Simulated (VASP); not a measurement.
Wanted: the native input for a VASP 6.6.1 run.

| Quantity | Value |
| --- | --- |
| Task | single point |
| Functional | HSE06 |
| Potentials or basis | VASP PAW PBE potentials, release 64 (Sr_sv, Te) |
| Cutoff | 520 eV |
| k mesh | 4 × 4 × 4 |
| Occupations | gaussian, width 0.01 eV |
| Spin | no spin polarisation |
| Dipole correction | no |
| Exchange at q = 0 | truncated |
| Grid for exact exchange (PRECFOCK) | Normal |
| Screening parameter | 0.2079 1/A |
| Further INCAR settings | ALGO = Normal; EDIFF = 1e-07; NBANDS = 15 |

The system is SrTe.

```
Sr Te
1.0
     0.00000    3.51028    3.72483
     3.51028    0.00000    3.72483
     3.51028    3.51028    0.00000
Sr Te
1 1
Direct
  0.00000 0.00000 0.00000
  0.25000 0.25000 0.25000
```

The cell was built by a generator and needn't be a form met in nature.

The cell isn't the ideal one: biaxial_xy strain -5.8%.

These files were run (other wordings do the same):

POSCAR

```
SrTe
1.0
    0.0000000000      3.5102814899      3.7248318017
    3.5102814899      0.0000000000      3.7248318017
    3.5102814899      3.5102814899      0.0000000000
Sr Te
1 1
Direct
    0.0000000000      0.0000000000      0.0000000000
    0.2500000000      0.2500000000      0.2500000000
```

INCAR.step1

```
SYSTEM = SrTe
PREC = Accurate
ENCUT = 520
EDIFF = 1E-5
ISMEAR = 0
SIGMA = 0.01
LREAL = .False.
LASPH = .True.
NELM = 100
ALGO = Normal
ISIF = 2
LWAVE = .True.
GGA = PE
NBANDS = 15
```

INCAR.step2

```
SYSTEM = SrTe
PREC = Accurate
ENCUT = 520
EDIFF = 1E-7
ISMEAR = 0
SIGMA = 0.01
LREAL = .False.
LASPH = .True.
NELM = 100
ALGO = Normal
ISIF = 2
LWAVE = .False.
LCHARG = .True.
GGA = PE
LHFCALC = .True.
HFSCREEN = 0.2079
PRECFOCK = Normal
LELF = .True.
LVHAR = .True.
ISTART = 1
NBANDS = 15
```

KPOINTS

```
Automatic mesh
0
Gamma
  4 4 4
  0 0 0
```

Potentials or basis: VASP PAW PBE potentials, release 64 (Sr_sv, Te).

Command:

```console
$ cat potpaw_PBE.64/Sr_sv/POTCAR potpaw_PBE.64/Te/POTCAR > POTCAR
$ cp INCAR.step1 INCAR
$ mpirun -np 1 vasp_std > vasp.out
$ cp INCAR.step2 INCAR
$ mpirun -np 1 vasp_std > vasp.out
```

It gave:

```yaml
Pressure: 3.3 GPa
Band_gap_on_the_k_mesh: 3.69 eV, indirect (least direct gap 3.74 eV)
```

Caveat: the PAW data sets were made with another functional, which shifts forces and pressure a little; spin-orbit coupling is left out, which moves the levels of the heavy elements.

Run time: 26 min on 1 thread of Intel(R) Xeon(R) Platinum 8259CL CPU @ 2.50GHz (Skylake/Cascade Lake) (shared host), peak memory 0.36 GiB.
